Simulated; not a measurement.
Two states of FeSnF$_{6}$

```yaml
crystal:
  lattice:
    - [5.32918, 0.03363, -0.00022]
    - [-2.63547, 4.55735, 0.14125]
    - [-2.65508, 1.65287, 4.81757]
  atoms:
    - { symbol: F, position: [0.40337, 0.97966, 0.23947] }
    - { symbol: F, position: [0.01689, 0.19168, 0.25059] }
    - { symbol: F, position: [0.80913, 0.58831, 0.24010] }
    - { symbol: F, position: [0.58083, 0.02162, 0.75669] }
    - { symbol: Sn, position: [0.98212, 0.80604, 0.74683] }
    - { symbol: F, position: [0.19439, 0.42654, 0.75536] }
    - { symbol: Fe, position: [0.50121, 0.48803, 0.50593] }
    - { symbol: F, position: [0.99882, 0.99956, 0.99084] }
```

Level: PBE; 420 eV; 4×4×4 (shifted by 0, 0, 0.5 steps) mesh; fermi-dirac occupations (width 0.1 eV); the program, fixed geometry. The cell carries a charge of +1 e on a uniform background.

State A: F1 up, Fe7 down, F8 up (collinear spin). State B: F1 up, F3 up, F4 up, F6 up, Fe7 up, F8 up (collinear spin).

Compare the two self-consistent states.

State B is lower by 4.7 meV an atom at zero smearing. So small a gap isn't resolved on this mesh where a state is a metal.

```tsv
state	free energy (meV/atom)	largest moment in a small sphere (μB)	net moment (μB/cell)	gap on mesh (eV)	pressure (GPa)	largest force (eV/Å)
A	4.4	3.76	2.79	0.23	n/a	4.00
B	0.0	3.78	6.85	0.18	n/a	3.95
```

Origin: a cell with a point defect, so it need not be a known compound. Caveats: semilocal functionals often miss the gap of such magnets; the k mesh is coarse if the cell is a metal; atoms or cell far from equilibrium; charged cell with a uniform background; the gap is not wide against the smearing.

Of two timed runs behind this (inputs of 8 atoms), the shorter took 2.6 min of wall time and the longer 2.7 min, on one thread (processor not recorded). The program was a development build.
